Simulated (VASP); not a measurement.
# A VASP 6.6.1 single-point calculation on CsI

INCAR

```
LREAL = .FALSE.
ISMEAR = -1
SIGMA = 0.02
ENCUT = 800
ISIF = 2
BMIX = 3
NBANDS = 15
LCHARG = .FALSE.
NELM = 120
METAGGA = TPSS
IBRION = -1
LASPH = .TRUE.
EDIFF = 1E-7
PREC = Accurate
NSW = 0
LWAVE = .FALSE.
```

KPOINTS

```
KPOINTS created by Atomic Simulation Environment
0
Gamma
6 6 6
0 0 0
```

POSCAR

```
Cs I
 1.0000000000000000
     0.0778642160000000    3.9710750175000000    3.9710750175000000
     3.9710750175000000    0.0778642160000000    3.9710750175000000
     3.9710750175000000    3.9710750175000000    0.0778642160000000
 Cs  I
   1   1
Cartesian
  0.0000000000000000  0.0000000000000000  0.0000000000000000
  4.0100071254999996  4.0100071254999996  4.0100071254999996
```

The recommended PBE PAW datasets give the neutral cell 16 valence electrons.

Command

```
mpirun -np 1 vasp_std
```

OSZICAR

```
N       E                     dE             d eps       ncg     rms          rms(c)
DAV:   1     0.890914955327E+02    0.89091E+02   -0.75602E+03   960   0.121E+03
DAV:   2    -0.117898075011E+02   -0.10088E+03   -0.91614E+02  1411   0.155E+02
DAV:   3    -0.223347263566E+02   -0.10545E+02   -0.10494E+02  1282   0.556E+01
DAV:   4    -0.225080778253E+02   -0.17335E+00   -0.17332E+00  1108   0.854E+00
DAV:   5    -0.225102797970E+02   -0.22020E-02   -0.22019E-02  1369   0.109E+00    0.164E+00
DAV:   6    -0.213875027016E+02    0.11228E+01   -0.83433E-01   960   0.128E+01    0.125E+00
DAV:   7    -0.213237014080E+02    0.63801E-01   -0.73521E-02  1275   0.139E+00    0.694E-01
DAV:   8    -0.213224630158E+02    0.12384E-02   -0.12833E-01  1268   0.171E+00    0.457E-01
DAV:   9    -0.213538929094E+02   -0.31430E-01   -0.32891E-02  1051   0.122E+00    0.267E-01
DAV:  10    -0.213734312062E+02   -0.19538E-01   -0.14394E-02  1009   0.962E-01    0.152E-01
DAV:  11    -0.213818122250E+02   -0.83810E-02   -0.77718E-03   974   0.682E-01    0.588E-02
DAV:  12    -0.213866826614E+02   -0.48704E-02   -0.59877E-03   960   0.598E-01    0.700E-02
DAV:  13    -0.213887283983E+02   -0.20457E-02   -0.43919E-03   988   0.539E-01    0.990E-02
DAV:  14    -0.213888520632E+02   -0.12366E-03   -0.14236E-04  1268   0.938E-02    0.649E-02
DAV:  15    -0.213892049071E+02   -0.35284E-03   -0.11845E-03   960   0.276E-01    0.701E-02
DAV:  16    -0.213892088026E+02   -0.38955E-05   -0.16692E-05  1247   0.325E-02    0.301E-02
DAV:  17    -0.213892344889E+02   -0.25686E-04   -0.47154E-05   967   0.585E-02    0.880E-03
DAV:  18    -0.213892353418E+02   -0.85290E-06   -0.77286E-06  1002   0.228E-02    0.986E-04
DAV:  19    -0.213892368276E+02   -0.14858E-05   -0.35206E-06   981   0.182E-02    0.291E-03
DAV:  20    -0.213892370314E+02   -0.20377E-06   -0.34049E-07  1183   0.502E-03    0.632E-04
DAV:  21    -0.213892369939E+02    0.37500E-07   -0.51768E-08   899   0.219E-03
   1 F= -.21389237E+02 E0= -.21389237E+02  d E =-.110149E-11
```

From OUTCAR

```
k-points           NKPTS =     32   k-points in BZ     NKDIM =     32   number of bands    NBANDS=     15

   NELECT =      16.0000    total number of electrons

   dimension x,y,z NGX =    54 NGY =   54 NGZ =   54
   dimension x,y,z NGXF=   108 NGYF=  108 NGZF=  108

  energy-cutoff  :      800.00
  volume of cell :      121.56
      direct lattice vectors                 reciprocal lattice vectors
     0.077864216  3.971075018  3.971075018    -0.129675580  0.127181819  0.127181819
     3.971075018  0.077864216  3.971075018     0.127181819 -0.129675580  0.127181819
     3.971075018  3.971075018  0.077864216     0.127181819  0.127181819 -0.129675580

 k-points in reciprocal lattice and weights: KPOINTS created by Atomic Simulation Env
   0.00000000  0.00000000  0.00000000       0.005
   0.16666667 -0.00000000  0.00000000       0.028
   0.33333333 -0.00000000  0.00000000       0.028
   0.50000000  0.00000000  0.00000000       0.014
   0.16666667  0.16666667  0.00000000       0.028
   0.33333333  0.16666667 -0.00000000       0.056
   0.50000000  0.16666667 -0.00000000       0.056
  -0.33333333  0.16666667 -0.00000000       0.056
   ...

 E-fermi :  -0.4397

 k-point     1 :       0.0000    0.0000    0.0000
  band No.  band energies     occupation
      1     -21.0855      2.00000
      2     -11.1460      2.00000
      3      -7.7889      2.00000
      4      -7.7889      2.00000
      5      -7.7880      2.00000
      6      -0.9498      2.00000
      7      -0.9123      2.00000
      8      -0.9123      2.00000
      9       3.4404      0.00000
     10       4.9732      0.00000
     11       5.1272      0.00000
     12       5.1272      0.00000
     13       5.5330      0.00000
     14       5.5330      0.00000
     15       8.4292      0.00000

 k-point     2 :       0.1667   -0.0000    0.0000
  band No.  band energies     occupation
      1     -21.0838      2.00000
      2     -11.1551      2.00000
      3      -7.7903      2.00000
      4      -7.7884      2.00000
      5      -7.7778      2.00000
      6      -1.1244      2.00000
      7      -1.0301      2.00000
      8      -0.9940      2.00000
      9       3.9417      0.00000
     10       5.0910      0.00000
     11       5.2460      0.00000
     12       5.3827      0.00000
     13       5.8913      0.00000
     14       5.8970      0.00000
     15       9.1175      0.00000

 k-point     3 :       0.3333   -0.0000    0.0000
  band No.  band energies     occupation
      1     -21.0804      2.00000
      2     -11.1730      2.00000
      3      -7.7930      2.00000
      4      -7.7887      2.00000
      5      -7.7561      2.00000
      6      -1.4700      2.00000
      7      -1.1882      2.00000
      8      -1.1460      2.00000
      9       4.9146      0.00000
     10       5.3994      0.00000
     11       5.9527      0.00000
     12       6.0984      0.00000
     13       6.8095      0.00000
     14       6.8296      0.00000
     15       8.5971      0.00000

 ...

  Total        0.1079126      0.1079126      0.1079126     -0.0378549     -0.0378549     -0.0378549
  in kB        1.4223018      1.4223018      1.4223018     -0.4989329     -0.4989329     -0.4989329
  external PRESSURE =       1.4223018 kB  Pullay stress =       0.0000000 kB

 POSITION                                       TOTAL-FORCE (eV/Angst)
 -----------------------------------------------------------------------------------
      0.00000      0.00000      0.00000         0.000000     -0.000000     -0.000000
      4.01001      4.01001      4.01001        -0.000000      0.000000      0.000000
 -----------------------------------------------------------------------------------
    total drift:                                0.000000      0.000000      0.000000

  FREE ENERGIE OF THE ION-ELECTRON SYSTEM (eV)
  ---------------------------------------------------
  free  energy   TOTEN  =       -21.3892369939 eV

  energy  without entropy=      -21.3892369939  energy(sigma->0) =      -21.38923699
```

It converged. Results: gap between bands v and c on the k mesh 4.35 eV; least direct gap on the k mesh 4.35 eV; pressure 0.1 GPa. Band v is the last that the valence electrons fill when counted band by band, and c is the next.

On sound settings PBE gives a gap of 3.84 eV on its mesh and a pressure of 0.0 GPa for the intended cell.

The run took about 9.9 min on one core of a shared host (Intel Xeon Platinum 8488C) and held 0.47 GiB at most.
